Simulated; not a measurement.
Level of theory: DFT PBE, scalar-relativistic, plane waves, PAW. Settings: cutoff 420 eV, Γ-centred meshes spaced at most about 0.3 Å⁻¹, and about 0.25 Å⁻¹ or finer for metals (2π included), Gaussian smearing. No spin polarisation in the final relaxations.

These are static total energies at zero pressure.

Compare these two cells of Ag₃O, each relaxed at this level.

A.

```yaml
crystal:
  lattice:
    - [3.97658, 0.00000, 0.00000]
    - [0.00000, 3.97658, 0.00000]
    - [0.00000, 0.00000, 3.97658]
  atoms:
    - { symbol: Ag, position: [0.50000, 0.50000, 0.00000] }
    - { symbol: Ag, position: [0.50000, 0.00000, 0.50000] }
    - { symbol: Ag, position: [0.00000, 0.50000, 0.50000] }
    - { symbol: O, position: [0.00000, 0.00000, 0.00000] }
```

B.

```yaml
crystal:
  lattice:
    - [3.04986, 0.00000, 0.00000]
    - [-1.52493, 2.64125, 0.00000]
    - [0.00000, 0.00000, 7.68347]
  atoms:
    - { symbol: Ag, position: [0.00000, 0.00000, 0.70120] }
    - { symbol: Ag, position: [0.00000, 0.00000, 0.29880] }
    - { symbol: Ag, position: [0.33333, 0.66667, 0.00000] }
    - { symbol: O, position: [0.33333, 0.66667, 0.50000] }
```

Task: Which form is favoured at zero pressure, and by what margin per atom?

Result: B is lower, by 200 meV/atom. A has space group Pm-3m (No. 221), 15.7 Å³/atom and no gap on its mesh; B has space group P-6m2 (No. 187), 15.5 Å³/atom and no gap. Counting Ag atoms around O (those within 1.25 times the shortest such distance or 1.15 times the sum of covalent radii; the shortest distance is added where it is long for a bond), A has O 12 from 2.8 Å and B has O 6. Even the lower one lies +0.08 eV/atom against the reference forms of the elements (uncorrected), a margin that errors in the energy of the gaseous reference can exceed. In A, around Ag lie 4 O at 2.81 Å and 8 Ag at 2.81 Å; O has 12 Ag at 2.81 Å. In B, Ag on a site of symmetry 3m has 3 O at 2.34 Å and 10 Ag at 2.89–3.09 Å; Ag on a site of symmetry -6m2 has 12 Ag at 2.89–3.05 Å; O is surrounded by 6 Ag at 2.34 Å. Both come from invented guesses. The part of the Crystallography Open Database at hand lists Ag3O in space group No. 162, which no cell shown has.

In Pm-3m, P-6m2 an odd number of electrons in the primitive cell allows no gap without spin; a larger cell or a magnetic state could open one. Cells relaxed within their symmetry can be saddle points.

Run times: of two of the runs behind this (PBE cell relaxation; inputs of 4 atoms), the shorter took 21 s of wall time and the longer 2.5 min, on one thread of Arm Neoverse V2. Launch command: `dft run input.yaml --threads 1 --pin off --max-ram 2560MiB --backend cpu --events-out ev --progress --plain --runs-dir out`. The hosts were shared with other jobs. The program was a development build.
